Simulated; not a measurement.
The calculation used an electronic-structure code, DFT PBE, scalar-relativistic, plane waves, PAW. Cutoff 420 eV, Γ-centred meshes of about 0.25 Å⁻¹ or finer for metals and 0.3 Å⁻¹ for insulators (2π included), Gaussian smearing. No spin polarisation.

This relaxed Rb3NbS3 cell comes from a structure search over trial cells.

```
Rb Nb S
1.0
     5.62157    3.24562    2.26245
    -5.62157    3.24562    2.26245
     0.00000   -6.49123    2.26245
Rb Nb S
3 1 3
Direct
  0.53235 0.53235 0.13087
  0.53235 0.13087 0.53235
  0.13087 0.53235 0.53235
  0.89531 0.89531 0.89531
  0.66851 0.02005 0.02005
  0.02005 0.02005 0.66851
  0.02005 0.66851 0.02005
```

Problem. Is this structure dynamically stable?

Solution. As far as tested, yes. The phonons at Γ show no imaginary mode. After random moves of the atoms it relaxes back. Other q points weren't tested. The optical modes at Γ run from 25 to 426 cm⁻¹ without the long-range field that lifts LO modes in polar insulators. Rb is surrounded by 4 S at 3.38–3.58 Å, 2 S at 3.84 Å, 2 Nb at 4.04–4.26 Å and 4 Rb at 4.11 Å; Nb has 3 S at 2.28 Å and 6 Rb at 4.04–4.26 Å; S is surrounded by 1 Nb at 2.28 Å, 4 Rb at 3.38–3.58 Å and 2 Rb at 3.84 Å.

Wall time of the runs, where recorded: PBE cell relaxation (7 atoms), 93 s on one thread; PBE phonon run, 7.7 min on 3 threads. They ran on AMD EPYC 7R43 (Zen 3). Each time covers all that its run computed. The hosts were shared with other jobs. The program was a development build.
